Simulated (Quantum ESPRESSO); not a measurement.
# 2H-MoTe2, 1 layer, stepped through biaxial strain, part 2 of 6

What law, if any, do the results for 2H-MoTe2, 1 layer follow against biaxial strain?

Quantum ESPRESSO 7.5; plane-wave DFT, PBE, GBRV ultrasoft pseudopotentials.

So far. Step 2 (Relaxing cell and ions of the reference):  The last row is no step: it is a fresh SCF in the final cell with a new plane-wave basis, -0 meV from the row before.

## (3) Relaxation with pw.x, -4 %

The input, m0.relax.in:

```
&control
  prefix = 'm0.relax'
  outdir = './out'
  pseudo_dir = './pseudo'
  nstep = 40
  forc_conv_thr = 0.0003
  calculation = 'relax'
  tstress = .true.
/
&system
  ibrav = 0
  nat = 3
  ntyp = 2
  ecutwfc = 50
  ecutrho = 250
  occupations = 'smearing'
  smearing = 'fd'
  degauss = 0.002
/
&electrons
  conv_thr = 1e-09
  mixing_beta = 0.4
  electron_maxstep = 120
  mixing_mode = 'plain'
/
&ions
/
ATOMIC_SPECIES
  Te  127.6000  te_pbe_v1.uspp.F.UPF
  Mo  95.9500  mo_pbe_v1.uspp.F.UPF
CELL_PARAMETERS angstrom
  3.42375696288000 0.00000000000000 0.00000000000000
  -1.71187848096000 2.96506050624000 0.00000000000000
  0.00000000000000 0.00000000000000 18.77410263100000
ATOMIC_POSITIONS crystal
  Te  0.333333333300 0.666666666700 0.403499750100
  Mo  0.000000000000 0.000000000000 0.500000000000
  Te  0.333333333300 0.666666666700 0.596500249900
K_POINTS automatic
  12 12 1 0 0 0
```

Command:

```bash
$ OMP_NUM_THREADS=1 mpirun -n 4 pw.x -nk 4 -in m0.relax.in > m0.relax.out
```

Output:

```text
[banner, memory and clock lines left out]
Program PWSCF v.7.5 starts
[citation notice left out]

[...]
Message from routine setup:
[...]
bravais-lattice index     =            0
     lattice parameter (alat)  =       6.4700  a.u.
     unit-cell volume          =    1286.1519 (a.u.)^3
     number of atoms/cell      =            3
     number of atomic types    =            2
     number of electrons       =        26.00
     number of Kohn-Sham states=           17
     kinetic-energy cutoff     =      50.0000  Ry
     charge density cutoff     =     250.0000  Ry
     scf convergence threshold =      1.0E-09
     mixing beta               =       0.4000
     number of iterations used =            8  plain     mixing
     energy convergence thresh.=      1.0E-04
     force convergence thresh. =      3.0E-04
     Exchange-correlation= SLA  PW   PBE  PBE
                           (   1   4   3   4   0   0   0)
     nstep                     =           40

[...]
PseudoPot. # 1 for Te read from file:
     ./pseudo/te_pbe_v1.uspp.F.UPF
     Pseudo is Ultrasoft + core correction, Zval =  6.0
     Generated by new atomic code, or converted to UPF format
     Using radial grid of  891 points,  5 beta functions with:
                l(1) =   0
                l(2) =   0
                l(3) =   1
                l(4) =   1
                l(5) =   2
     Q(r) pseudized with  6 coefficients,  rinner =    1.800   1.800   1.800
                                                       1.800   1.800

     PseudoPot. # 2 for Mo read from file:
     ./pseudo/mo_pbe_v1.uspp.F.UPF
     Pseudo is Ultrasoft + core correction, Zval = 14.0
     Generated by new atomic code, or converted to UPF format
     Using radial grid of  889 points,  6 beta functions with:
                l(1) =   0
                l(2) =   0
                l(3) =   1
                l(4) =   1
                l(5) =   2
                l(6) =   2
     Q(r) pseudized with  6 coefficients,  rinner =    1.000   1.000   1.000
                                                       1.000   1.000

     atomic species   valence    mass     pseudopotential
     Te                6.00   127.60000     Te( 1.00)
     Mo               14.00    95.95000     Mo( 1.00)

     12 Sym. Ops. (no inversion) found

[...]
number of k points=    19  Fermi-Dirac smearing, width (Ry)=  0.0020
[...]
Dense  grid:    85751 G-vectors     FFT dimensions: (  36,  36, 180)

     Smooth grid:    61557 G-vectors     FFT dimensions: (  30,  30, 160)

     Initial potential from superposition of free atoms

     starting charge      25.9985, renormalised to      26.0000

     negative rho (up, down):  2.061E-03 0.000E+00
     Starting wfcs are   21 randomized atomic wfcs

     per-process dynamical memory:    66.2 Mb

     Self-consistent Calculation

     iteration #  1     ecut=    50.00 Ry     beta= 0.40
     Davidson diagonalization with overlap
     ethr =  1.00E-02,  avg # of iterations =  2.0

     negative rho (up, down):  2.159E-03 0.000E+00

     total energy              =    -192.04378676 Ry
     estimated scf accuracy    <       0.70856208 Ry

     iteration #  2     ecut=    50.00 Ry     beta= 0.40
[...]
negative rho (up, down):  1.924E-03 0.000E+00

[...]
total energy              =    -192.08202839 Ry
     estimated scf accuracy    <       2.98579871 Ry

     iteration #  3     ecut=    50.00 Ry     beta= 0.40
[...]
negative rho (up, down):  1.944E-03 0.000E+00

[...]
total energy              =    -192.37623636 Ry
     estimated scf accuracy    <       0.02707044 Ry

     iteration #  4     ecut=    50.00 Ry     beta= 0.40
[...]
negative rho (up, down):  2.107E-03 0.000E+00

[...]
total energy              =    -192.37628388 Ry
     estimated scf accuracy    <       0.01305140 Ry

     iteration #  5     ecut=    50.00 Ry     beta= 0.40
[...]
negative rho (up, down):  2.141E-03 0.000E+00

[...]
total energy              =    -192.37528153 Ry
     estimated scf accuracy    <       0.02387418 Ry

     iteration #  6     ecut=    50.00 Ry     beta= 0.40
[...]
negative rho (up, down):  2.042E-03 0.000E+00

[...]
total energy              =    -192.37645514 Ry
     estimated scf accuracy    <       0.00134384 Ry

[...]
iteration # 12     ecut=    50.00 Ry     beta= 0.40
[...]
negative rho (up, down):  2.087E-03 0.000E+00

[...]
total energy              =    -192.37695666 Ry
     estimated scf accuracy    <       0.00000044 Ry

     iteration # 13     ecut=    50.00 Ry     beta= 0.40
[...]
negative rho (up, down):  2.088E-03 0.000E+00

[...]
total energy              =    -192.37695671 Ry
     estimated scf accuracy    <       0.00000002 Ry

     iteration # 14     ecut=    50.00 Ry     beta= 0.40
[...]
negative rho (up, down):  2.088E-03 0.000E+00

[...]
total energy              =    -192.37695672 Ry
     estimated scf accuracy    <          4.9E-09 Ry

     iteration # 15     ecut=    50.00 Ry     beta= 0.40
[...]
negative rho (up, down):  2.088E-03 0.000E+00

[...]
End of self-consistent calculation

          k = 0.0000 0.0000 0.0000 (  7717 PWs)   bands (ev):

   -59.6157 -33.8461 -33.6314 -33.6314 -12.0615 -11.1013  -4.3308  -1.0891
    -0.5898  -0.5898   0.2423   0.2423   0.2678   4.4962   4.4962   4.7866
     4.7866

          k = 0.0000 0.0962 0.0000 (  7709 PWs)   bands (ev):

   -59.6148 -33.8435 -33.6433 -33.6341 -11.9527 -11.0240  -4.2133  -1.2292
    -0.8244  -0.4982   0.0992   0.2641   0.2796   4.0367   4.1085   4.5398
     4.5776

[...]
the Fermi energy is     1.6751 ev

!    total energy              =    -192.37695672 Ry
     estimated scf accuracy    <          2.8E-10 Ry
     smearing contrib. (-TS)   =      -0.00000000 Ry
     internal energy E=F+TS    =    -192.37695672 Ry

     The total energy is F=E-TS. E is the sum of the following terms:
     one-electron contribution =    -823.97441687 Ry
     hartree contribution      =     414.02127402 Ry
     xc contribution           =     -48.46263217 Ry
     ewald contribution        =     266.03881830 Ry

     convergence has been achieved in  15 iterations

     negative rho (up, down):  2.088E-03 0.000E+00

     Forces acting on atoms (cartesian axes, Ry/au):

     atom    1 type  1   force =     0.00000000   -0.00000000   -0.03232513
     atom    2 type  2   force =     0.00000000    0.00000000    0.00000000
     atom    3 type  1   force =    -0.00000000   -0.00000000    0.03232513

     Total force =     0.045715     Total SCF correction =     0.000036

     Computing stress (Cartesian axis) and pressure

     negative rho (up, down):  2.088E-03 0.000E+00
          total   stress  (Ry/bohr**3)                   (kbar)     P=       32.24
   0.00024293  -0.00000000   0.00000000           35.74       -0.00        0.00
  -0.00000000   0.00024293   0.00000000           -0.00       35.74        0.00
   0.00000000   0.00000000   0.00017158            0.00        0.00       25.24

     BFGS Geometry Optimization
     Energy error            =      2.1E-03 Ry
     Gradient error          =      3.2E-02 Ry/Bohr

     number of scf cycles    =   1
     number of bfgs steps    =   0

     energy             new  =    -192.3769567244 Ry

     new trust radius        =       0.0323251289 bohr
     new conv_thr            =       0.0000000010 Ry

ATOMIC_POSITIONS (crystal)
Te               0.3333333333        0.6666666667        0.4025886162
Mo               0.0000000000        0.0000000000        0.5000000000
Te               0.3333333333        0.6666666667        0.5974113838

[...]
NEW-OLD atomic charge density approx. for the potential

     negative rho (up, down):  2.074E-03 0.000E+00

     per-process dynamical memory:   102.2 Mb

[...]
!    total energy              =    -192.37871493 Ry
[...]
Total force =     0.031322     Total SCF correction =     0.000019
[...]
number of bfgs steps    =   1
[...]
energy             new  =    -192.3787149299 Ry
[...]
new trust radius        =       0.0355576418 bohr
[...]
!    total energy              =    -192.37990838 Ry
[...]
Total force =     0.016271     Total SCF correction =     0.000000
[...]
number of bfgs steps    =   2
[...]
energy             new  =    -192.3799083767 Ry
[...]
new trust radius        =       0.0384407824 bohr
[...]
!    total energy              =    -192.38036993 Ry
[...]
Total force =     0.000857     Total SCF correction =     0.000001
[...]
number of bfgs steps    =   3
[...]
energy             new  =    -192.3803699321 Ry
[...]
new trust radius        =       0.0021383529 bohr
[...]
Self-consistent Calculation

     iteration #  1     ecut=    50.00 Ry     beta= 0.40
     Davidson diagonalization with overlap
     ethr =  1.00E-06,  avg # of iterations =  2.0

     Threshold (ethr) on eigenvalues was too large:
     Diagonalizing with lowered threshold

     Davidson diagonalization with overlap
     ethr =  2.58E-09,  avg # of iterations =  4.0

     negative rho (up, down):  2.059E-03 0.000E+00

     total energy              =    -192.38037097 Ry
     estimated scf accuracy    <       0.00000076 Ry

[...]
iteration #  7     ecut=    50.00 Ry     beta= 0.40
[...]
negative rho (up, down):  2.059E-03 0.000E+00

[...]
End of self-consistent calculation

          k = 0.0000 0.0000 0.0000 (  7717 PWs)   bands (ev):

   -59.5978 -33.8161 -33.5867 -33.5867 -11.8982 -11.0743  -4.1827  -1.1924
    -0.3187  -0.3187   0.2138   0.4552   0.4552   4.5053   4.5053   4.7227
     4.7245

          k = 0.0000 0.0962 0.0000 (  7709 PWs)   bands (ev):

   -59.5968 -33.8137 -33.5982 -33.5894 -11.7904 -10.9941  -4.0634  -1.2843
    -0.5557  -0.2289   0.2367   0.3152   0.4245   4.0281   4.0395   4.4847
     4.5681

[...]
the Fermi energy is     1.6348 ev

!    total energy              =    -192.38037126 Ry
     estimated scf accuracy    <          3.9E-12 Ry
     smearing contrib. (-TS)   =      -0.00000000 Ry
     internal energy E=F+TS    =    -192.38037126 Ry

     The total energy is F=E-TS. E is the sum of the following terms:
     one-electron contribution =    -811.45618905 Ry
     hartree contribution      =     407.80060293 Ry
     xc contribution           =     -48.38172422 Ry
     ewald contribution        =     259.65693907 Ry

     convergence has been achieved in   7 iterations

     negative rho (up, down):  2.059E-03 0.000E+00

     Forces acting on atoms (cartesian axes, Ry/au):

     atom    1 type  1   force =    -0.00000000   -0.00000000   -0.00001746
     atom    2 type  2   force =     0.00000000    0.00000000    0.00000000
     atom    3 type  1   force =     0.00000000    0.00000000    0.00001746

     Total force =     0.000025     Total SCF correction =     0.000001

     Computing stress (Cartesian axis) and pressure

     negative rho (up, down):  2.059E-03 0.000E+00
          total   stress  (Ry/bohr**3)                   (kbar)     P=       17.04
   0.00017386  -0.00000000   0.00000000           25.58       -0.00        0.00
  -0.00000000   0.00017386   0.00000000           -0.00       25.58        0.00
   0.00000000  -0.00000000  -0.00000026            0.00       -0.00       -0.04

     Energy error            =      1.3E-06 Ry
     Gradient error          =      1.7E-05 Ry/Bohr

     bfgs converged in   5 scf cycles and   4 bfgs steps
     (criteria: energy <  1.0E-04 Ry, force <  3.0E-04 Ry/Bohr)

     End of BFGS Geometry Optimization

     Final energy             =    -192.3803712646 Ry

     File ./out/m0.relax.bfgs deleted, as requested
Begin final coordinates

ATOMIC_POSITIONS (crystal)
Te               0.3333333333        0.6666666667        0.4004425830
Mo               0.0000000000        0.0000000000        0.5000000000
Te               0.3333333333        0.6666666667        0.5995574170
End final coordinates

[...]
```

It took 71 s on 4 MPI ranks of Arm Neoverse V1, shared host; peak memory 0.68 GiB; 4.7 min of CPU time.

The steps of the relaxation:

```
step  energy less that of the first step (eV)  largest force (eV/Å)
   1                                   0.0000                0.8311
   2                                  -0.0239                0.5694
   3                                  -0.0402                0.2958
   4                                  -0.0464                0.0156
   5                                  -0.0465                0.0004
```

The atoms that moved most (Å):

```csv
atom,dx,dy,dz,length
Te1,0.000,0.000,-0.057,0.057
Te3,0.000,0.000,0.057,0.057
```

The relaxed structure:

```cif
data_structure
_symmetry_space_group_name_H-M 'P 1'
_symmetry_Int_Tables_number 1
_cell_length_a 3.4238
_cell_length_b 3.4238
_cell_length_c 18.7741
_cell_angle_alpha 90.000
_cell_angle_beta 90.000
_cell_angle_gamma 120.000
_cell_volume 190.59
loop_
_atom_site_label
_atom_site_type_symbol
_atom_site_fract_x
_atom_site_fract_y
_atom_site_fract_z
_atom_site_occupancy
Te1 Te 0.33333 0.66667 0.40044 1
Mo2 Mo 0.00000 0.00000 0.50000 1
Te3 Te 0.33333 0.66667 0.59956 1
```

The relaxation lowers the energy by 15 meV an atom.

Numbers from this step:

| Property | Result |
| --- | --- |
| free energy | -2617.4683 eV |
| Fermi energy | 1.635 eV |

## (4) Self-consistent run, -4 %

The self-consistent run of this member.

The input, m0.scf.in:

```
&control
  prefix = 'm0.scf'
  outdir = './out'
  pseudo_dir = './pseudo'
  calculation = 'scf'
  tprnfor = .true.
/
&system
  ibrav = 0
  nat = 3
  ntyp = 2
  ecutwfc = 40
  ecutrho = 200
  occupations = 'smearing'
  smearing = 'fd'
  degauss = 0.002
  nbnd = 17
/
&electrons
  conv_thr = 1e-09
  mixing_beta = 0.4
  electron_maxstep = 120
  mixing_mode = 'plain'
/
ATOMIC_SPECIES
  Te  127.6000  te_pbe_v1.uspp.F.UPF
  Mo  95.9500  mo_pbe_v1.uspp.F.UPF
CELL_PARAMETERS angstrom
  3.42375696288000 0.00000000000000 0.00000000000000
  -1.71187848096000 2.96506050624000 0.00000000000000
  0.00000000000000 0.00000000000000 18.77410263100000
ATOMIC_POSITIONS crystal
  Te  0.333333333300 0.666666666700 0.400442583000
  Mo  0.000000000000 0.000000000000 0.500000000000
  Te  0.333333333300 0.666666666700 0.599557417000
K_POINTS automatic
  12 12 1 0 0 0
```

Command:

```bash
$ OMP_NUM_THREADS=1 mpirun -n 4 pw.x -nk 4 -in m0.scf.in > m0.scf.out
```

Output:

```text
[banner, memory and clock lines left out]
Program PWSCF v.7.5 starts
[citation notice left out]

[...]
Message from routine setup:
[...]
bravais-lattice index     =            0
     lattice parameter (alat)  =       6.4700  a.u.
     unit-cell volume          =    1286.1519 (a.u.)^3
     number of atoms/cell      =            3
     number of atomic types    =            2
     number of electrons       =        26.00
     number of Kohn-Sham states=           17
     kinetic-energy cutoff     =      40.0000  Ry
     charge density cutoff     =     200.0000  Ry
     scf convergence threshold =      1.0E-09
     mixing beta               =       0.4000
     number of iterations used =            8  plain     mixing
     Exchange-correlation= SLA  PW   PBE  PBE
                           (   1   4   3   4   0   0   0)

[...]
PseudoPot. # 1 for Te read from file:
     ./pseudo/te_pbe_v1.uspp.F.UPF
     Pseudo is Ultrasoft + core correction, Zval =  6.0
     Generated by new atomic code, or converted to UPF format
     Using radial grid of  891 points,  5 beta functions with:
                l(1) =   0
                l(2) =   0
                l(3) =   1
                l(4) =   1
                l(5) =   2
     Q(r) pseudized with  6 coefficients,  rinner =    1.800   1.800   1.800
                                                       1.800   1.800

     PseudoPot. # 2 for Mo read from file:
     ./pseudo/mo_pbe_v1.uspp.F.UPF
     Pseudo is Ultrasoft + core correction, Zval = 14.0
     Generated by new atomic code, or converted to UPF format
     Using radial grid of  889 points,  6 beta functions with:
                l(1) =   0
                l(2) =   0
                l(3) =   1
                l(4) =   1
                l(5) =   2
                l(6) =   2
     Q(r) pseudized with  6 coefficients,  rinner =    1.000   1.000   1.000
                                                       1.000   1.000

     atomic species   valence    mass     pseudopotential
     Te                6.00   127.60000     Te( 1.00)
     Mo               14.00    95.95000     Mo( 1.00)

     12 Sym. Ops. (no inversion) found

[...]
number of k points=    19  Fermi-Dirac smearing, width (Ry)=  0.0020
[...]
Dense  grid:    61557 G-vectors     FFT dimensions: (  30,  30, 160)

     Smooth grid:    43949 G-vectors     FFT dimensions: (  27,  27, 144)

     Initial potential from superposition of free atoms

     starting charge      25.9985, renormalised to      26.0000

     negative rho (up, down):  2.169E-03 0.000E+00
     Starting wfcs are   21 randomized atomic wfcs

     per-process dynamical memory:    48.2 Mb

     Self-consistent Calculation

     iteration #  1     ecut=    40.00 Ry     beta= 0.40
     Davidson diagonalization with overlap
     ethr =  1.00E-02,  avg # of iterations =  2.0

     negative rho (up, down):  2.252E-03 0.000E+00

     total energy              =    -192.01916698 Ry
     estimated scf accuracy    <       0.75195347 Ry

     iteration #  2     ecut=    40.00 Ry     beta= 0.40
[...]
negative rho (up, down):  1.572E-03 0.000E+00

[...]
total energy              =    -192.01919989 Ry
     estimated scf accuracy    <       3.79128100 Ry

     iteration #  3     ecut=    40.00 Ry     beta= 0.40
[...]
negative rho (up, down):  1.591E-03 0.000E+00

[...]
total energy              =    -192.37913676 Ry
     estimated scf accuracy    <       0.03291769 Ry

     iteration #  4     ecut=    40.00 Ry     beta= 0.40
[...]
negative rho (up, down):  1.810E-03 0.000E+00

[...]
total energy              =    -192.38275972 Ry
     estimated scf accuracy    <       0.01773979 Ry

     iteration #  5     ecut=    40.00 Ry     beta= 0.40
[...]
negative rho (up, down):  2.352E-03 0.000E+00

[...]
total energy              =    -192.37979899 Ry
     estimated scf accuracy    <       0.09028805 Ry

     iteration #  6     ecut=    40.00 Ry     beta= 0.40
[...]
negative rho (up, down):  2.338E-03 0.000E+00

[...]
total energy              =    -192.37960233 Ry
     estimated scf accuracy    <       0.02658718 Ry

[...]
iteration # 15     ecut=    40.00 Ry     beta= 0.40
[...]
negative rho (up, down):  2.182E-03 0.000E+00

[...]
total energy              =    -192.37944020 Ry
     estimated scf accuracy    <       0.00000023 Ry

     iteration # 16     ecut=    40.00 Ry     beta= 0.40
[...]
negative rho (up, down):  2.182E-03 0.000E+00

[...]
total energy              =    -192.37944021 Ry
     estimated scf accuracy    <          6.3E-09 Ry

     iteration # 17     ecut=    40.00 Ry     beta= 0.40
[...]
negative rho (up, down):  2.183E-03 0.000E+00

[...]
total energy              =    -192.37944022 Ry
     estimated scf accuracy    <          2.9E-09 Ry

     iteration # 18     ecut=    40.00 Ry     beta= 0.40
[...]
negative rho (up, down):  2.183E-03 0.000E+00

[...]
End of self-consistent calculation

          k = 0.0000 0.0000 0.0000 (  5555 PWs)   bands (ev):

   -59.5980 -33.8153 -33.5860 -33.5860 -11.8974 -11.0735  -4.1820  -1.1914
    -0.3178  -0.3178   0.2149   0.4560   0.4560   4.5062   4.5062   4.7236
     4.7581

          k = 0.0000 0.0962 0.0000 (  5553 PWs)   bands (ev):

   -59.5971 -33.8130 -33.5975 -33.5887 -11.7896 -10.9933  -4.0626  -1.2835
    -0.5549  -0.2280   0.2377   0.3160   0.4254   4.0291   4.0409   4.4856
     4.5689

[...]
the Fermi energy is     1.6356 ev

!    total energy              =    -192.37944022 Ry
     estimated scf accuracy    <          2.7E-11 Ry
     smearing contrib. (-TS)   =      -0.00000000 Ry
     internal energy E=F+TS    =    -192.37944022 Ry

     The total energy is F=E-TS. E is the sum of the following terms:
     one-electron contribution =    -811.45637391 Ry
     hartree contribution      =     407.80189550 Ry
     xc contribution           =     -48.38190088 Ry
     ewald contribution        =     259.65693907 Ry

     convergence has been achieved in  18 iterations

     negative rho (up, down):  2.183E-03 0.000E+00

     Forces acting on atoms (cartesian axes, Ry/au):

     atom    1 type  1   force =     0.00000000    0.00000000   -0.00001485
     atom    2 type  2   force =     0.00000000    0.00000000    0.00000000
     atom    3 type  1   force =     0.00000000    0.00000000    0.00001485

     Total force =     0.000021     Total SCF correction =     0.000013
     SCF correction compared to forces is large: reduce conv_thr to get better values

[...]
```

The job ended after 19 s (4 MPI ranks; peak memory 0.55 GiB; 74 s of CPU time).

This step gave:

```
free energy                          : -2617.4556 eV
Fermi energy                         : 1.636 eV
valence top, on the run's zero       : 1.101 eV
conduction bottom, on the run's zero : 2.194 eV
gap by band count                    : 1.093 eV
```

[end of part 2 of 6]

[Logs are printed without paths, hosts, clocks, repeated set-up lines and the standing remarks that a program may print on its own settings, such as how far it seeks lower states.]

[Hosts, paths, dates, database ids (printed as entryN), source tags and the programs' standing remarks are cut or masked in the printed files.]

[Maps of the electrostatic potential energy from the unnamed code leave out the sawtooth potential of an applied field or a dipole correction, so their vacuum need not be flat; planar profiles and work functions include it.]
